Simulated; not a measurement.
input.yaml

```yaml
crystal:
  lattice:
    - [-1.6122350379, 1.6122350379, 1.6122350379]
    - [1.6122350379, -1.6122350379, 1.6122350379]
    - [1.6122350379, 1.6122350379, -1.6122350379]
  atoms:
    - { symbol: Ag, position: [0.0, 0.0, 0.0] }
hamiltonian:
  xc: lda
  pseudopotentials:
    kind: paw
    paw:
      Ag: "pseudopotentials/Ag.paw"
basis:
  ecutwfc: 420
  fft_grid_basis: typed
kpoints:
  mp_grid: { grid: [16, 16, 16], shift: [0, 0, 0] }
magnetization:
  spin_polarized: false
scf:
  occupations: { method: fermi_dirac, width: 0.1 }
  lower_state_search: "off"
output:
  stress: true
```

and its output:

```
Warning: the record states the generating functional pbe (its physics header spells it `PBE`), which answers neither for hamiltonian.xc's functional nor for the lda family's — results may be inconsistent (PPs are generated against a specific XC)
Engine: dft, aarch64-unknown-linux-gnu
Pseudopotentials: kind: paw
Pseudopotential: Ag, paw, valence charge 19, recommended cutoff 420 eV (normal) 
Functional definition: SPW92
  exchange = slater_x
  correlation = pw_c
Crystal: 1 atoms, lattice volume = 16.763 Å³
Basis set: ecut = 420 eV, 321 PW (Γ)
Bands: 14, of which v1, the nominal top of the filled ones, is band 10 counted from 1 (9 counted from 0)
Symmetry: 48 space group operations
Space group: Im-3m (ITA 229), of the structure as read, at distance tolerance 2.6e-5 Å
k-points: 145 of 4096
Non-local potential: Ag, projectors of the file, l = 0: 3, l = 1: 2, l = 2: 2, l = 3: 1
PAW form: soft (Blöchl's): semilocal exchange-correlation on the pseudo side does not see the compensation charge
PAW frozen core: Ag, regenerated for the run's functional, and the local potential with it (the file was generated under x = pbe(κ = 0.804, μ = 0.2195149727645171), c = pbe(β = 0.06672455060314922))
PAW one-centre angular grid: Ag, 590 points (default); XC on 64 Gauss nodes
Initial density: superposition of atomic densities (neutral atoms: chi_scale 0, normalization atom), corrected by the library's trained network
Initial wavefunctions: pseudopotential atomic-orbital guess
Functional: x = slater, c = lda
SCF iter   1: F=—  HF=-7458.112317 eV  |F-HF|=—  |Δ(HF+E_count)|=         —  Δρ=1.45e-2  dr2=2.98e-2  ethr=1.77e-3  ⟨swp⟩=4.6  Hψ=9930  notcnv=0
SCF iter   2: F=—  HF=-7458.103793 eV  |F-HF|=—  |Δ(HF+E_count)|=   8.52e-3  Δρ=4.54e-3  dr2=2.17e-3  ethr=1.57e-4  ⟨swp⟩=2.0  Hψ=3579  notcnv=0  defer=7
SCF iter   3: F=—  HF=-7458.103132 eV  |F-HF|=—  |Δ(HF+E_count)|=   6.61e-4  Δρ=1.71e-3  dr2=1.55e-4  ethr=1.14e-5  ⟨swp⟩=2.1  Hψ=2733  notcnv=0  defer=7
SCF iter   4: F=—  HF=-7458.103095 eV  |F-HF|=—  |Δ(HF+E_count)|=   3.69e-5  Δρ=1.19e-4  dr2=8.92e-7  ethr=8.16e-7  ⟨swp⟩=2.5  Hψ=3298  notcnv=0  defer=7
SCF iter   5: F=—  HF=-7458.103102 eV  |F-HF|=—  |Δ(HF+E_count)|=   6.15e-6  Δρ=1.55e-5  dr2=2.18e-8  ethr=4.69e-9  ⟨swp⟩=2.6  Hψ=2825  notcnv=0  defer=7
SCF iter   6: F=-7458.103102 eV  HF=-7458.103102 eV  |F-HF|=1.14e-9  |Δ(HF+E_count)|=   2.32e-9  Δρ=3.61e-6  dr2=1.96e-9  ethr=1.15e-10  ⟨swp⟩=2.0  Hψ=5908  notcnv=0
SCF 1 converged in 6 iterations: F = -7458.103102 eV  dr2 = 1.96e-9
SCF converged after 6 iterations
Free energy (F): -7458.103102 eV
Harris-Foulkes:  -7458.103102 eV  (|F-HF|=1.14e-9)
Internal energy: -7458.089478 eV  (E = F + TS)
E sigma→0 (E₀):  -7458.096290 eV
Entropy (-TS):   -0.013623 eV (-13.623 meV/atom)
Fermi energy:    17.360974 eV
--- Per-component energies (eV) ---
  E_band       = -233.755276
  E_kinetic    = 527.674749
  E_local      = -2170.760981  (includes V_loc(G=0)·N_el)
  E_nonlocal   = 86.380166
  E_hartree    = 985.408887
  E_xc         = -183.868231
  E_vxc        = -234.849150  (∫ρ·V_xc dr)
  E_paw        = -3770.186422  (= ΣΔE_a)
  E_vpaw       = -413.020606  (= ΣTr[D̂ρ^β])
  E_aug_tail   = 0.000248  (compensation charges beyond the density's cutoff)
  E_ewald      = -2933.462703
  E_core_change = 0.724807  (= ΣΔE_core)
  E_smearing   = -0.013623  (= −TS)
  E_closure    = 0.000000  (closes the sum)
  Σ components = -7458.103102   (vs F -7458.103102, Δ=0.00e0)
--- Stress (GPa, compression-positive) ---
       -4.738216       0.000000       0.000000
        0.000000      -4.738216       0.000000
       -0.000000       0.000000      -4.738216
  P = ⅓ Tr σ = -4.7382 GPa (-47.382 kbar)
```

Launched by

```sh
dft run input.yaml --threads 2 --pin off --max-ram 5120MiB --backend cpu --events-out ev --progress --plain --runs-dir out
```

On 2 threads of Arm Neoverse N1 (shared host) this took about 1.5 s of wall time and 2.7 s of CPU time, with 0.28 GiB at the peak.
